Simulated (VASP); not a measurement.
# A VASP 6.6.1 single-point calculation on RbH

INCAR

```
NSW = 0
ISMEAR = 0
ISIF = 2
ALGO = Normal
EDIFF = 1E-7
SIGMA = 0.01
PREC = Accurate
LWAVE = .FALSE.
LCHARG = .FALSE.
LASPH = .TRUE.
NELECT = 9
ENCUT = 520
IBRION = -1
LREAL = .FALSE.
NBANDS = 12
METAGGA = R2SCAN
NELM = 53
```

KPOINTS

```
KPOINTS created by Atomic Simulation Environment
0
Gamma
8 8 8
0 0 0
```

POSCAR

```
Rb H
 1.0000000000000000
    -0.0000000000000000    3.0021212701371387    3.0021212701371387
     3.0021212701371387   -0.0000000000000000    3.0021212701371387
     3.0021212701371387    3.0021212701371387    0.0000000000000000
 Rb  H
   1   1
Cartesian
  0.0000000000000000  0.0000000000000000  0.0000000000000000
  3.0021212701371383  3.0021212701371383  3.0021212701371383
```

The recommended PBE PAW datasets give the neutral cell 10 valence electrons.

Command

```
mpirun -np 1 vasp_std
```

Question: Predict the outcome of this run.

Answer: It converged. Results: pressure -8.6 GPa.

OSZICAR

```
N       E                     dE             d eps       ncg     rms          rms(c)
DAV:   1     0.150655202152E+02    0.15066E+02   -0.35587E+03   696   0.590E+02
DAV:   2    -0.161136911640E+02   -0.31179E+02   -0.30368E+02   824   0.119E+02
DAV:   3    -0.178792223513E+02   -0.17655E+01   -0.17554E+01   988   0.240E+01
DAV:   4    -0.179371551183E+02   -0.57933E-01   -0.57907E-01   932   0.354E+00
DAV:   5    -0.179389319801E+02   -0.17769E-02   -0.17769E-02   972   0.387E-01    0.189E+00
DAV:   6    -0.156316407121E+02    0.23073E+01   -0.14727E+00   892   0.540E+00    0.642E-01
DAV:   7    -0.156301608269E+02    0.14799E-02   -0.38411E-02   812   0.148E+00    0.450E-01
DAV:   8    -0.156351248152E+02   -0.49640E-02   -0.57656E-03  1076   0.503E-01    0.239E-01
DAV:   9    -0.156366651824E+02   -0.15404E-02   -0.18642E-03   808   0.387E-01    0.802E-02
DAV:  10    -0.156366420798E+02    0.23103E-04   -0.20870E-04   944   0.904E-02    0.293E-02
DAV:  11    -0.156366551810E+02   -0.13101E-04   -0.28405E-05   796   0.449E-02    0.673E-03
DAV:  12    -0.156366566970E+02   -0.15160E-05   -0.21293E-06   852   0.942E-03    0.300E-03
DAV:  13    -0.156366572284E+02   -0.53136E-06   -0.18240E-07   808   0.391E-03    0.130E-03
DAV:  14    -0.156366571326E+02    0.95798E-07   -0.26186E-08   824   0.107E-03
   1 F= -.15636657E+02 E0= -.15636411E+02  d E =-.491973E-03
```

Standard output (part)

```
POSCAR found type information on POSCAR RbH
 POSCAR found :  2 types and       2 ions
 LDA part: xc-table for (None), standard interpolation
 POSCAR, INCAR and KPOINTS ok, starting setup
 WAVECAR not read
 entering main loop
 the old and the new charge density differ
    0.189E+00
```

The cell is charged and sits in a uniform background.

On sound settings r²SCAN gives a gap of 3.32 eV on its mesh and a pressure of 0.0 GPa for the intended cell.

The VASP run behind this (2 atoms in its input) took 55 s on one MPI rank of Intel Xeon Platinum 8488C. The host was shared, so the time is rough.
